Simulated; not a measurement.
Relaxed sheet of Ta2CS2 (a trial structure of the M2XT2 fcc type), cell area A = 9.192 Å²:

```xyz
5
Lattice="3.2578 0.0000 0.0000 -1.6289 2.8214 0.0000 0.0000 0.0000 36.3204" Properties=species:S:1:pos:R:3 pbc="T T F"
Ta    0.0000    1.8809   18.1852
Ta    1.6289    0.9405   15.8148
C     0.0000    0.0000   17.0000
S     1.6289    0.9405   19.8124
S     0.0000    1.8809   14.1876
```

Theory: DFT PBE+D3(BJ), scalar-relativistic, plane waves, PAW. Plane waves to 420 eV, a k mesh through Γ of 12×12×1 on the computed 5-atom cell and Gaussian smearing (0.10 eV); no spin polarisation. The sheet is isolated along c (Coulomb cut-off).

Under biaxial strain, atoms relaxed, stress positive in compression; ΔE is the free energy at this smearing, of which the stress is the derivative:

```csv
strain (%),σxx (N/m),σyy (N/m),ΔE (meV/cell),thickness (Å)
-2,6.200,6.200,68.73,5.715
+2,-5.279,-5.279,62.87,5.537
```

Question: Which in-plane elastic constants follow from the stresses?

Answer: With εxx = εyy = ε the tension along x is (C11 + C12)ε. The central difference gives C11 + C12 = (6.200 − (-5.279))/0.04 = 287.0 N/m and C22 + C12 = 287.0 N/m. The layer modulus for a change of area, (C11 + C22 + 2C12)/4, is 143.5 N/m.

Question: Do the energies agree?

Answer: The second difference [ΔE(−ε) + ΔE(+ε)]/(A·ε²) = (68.73 + 62.87) meV/(9.192 Å² × 0.0004) × 16.02 N/m per eV/Å² = 573.4 N/m should equal C11 + C22 + 2C12 = 573.9 N/m; they differ by 0.1 %, so the two routes agree. The stress in compression and in tension differ in size because of the third-order constants.

Question: The unstrained thickness between the outer atoms is 5.625 Å. How does it respond?

Answer: d ln t/dε = (5.537 − 5.715)/(5.625 × 0.04) = -0.79: the sheet thins as it is stretched, as its bonds turn towards the plane.

Cost: 6 runs of about 15 core-minutes in all, on Arm Neoverse N1 (shared hosts).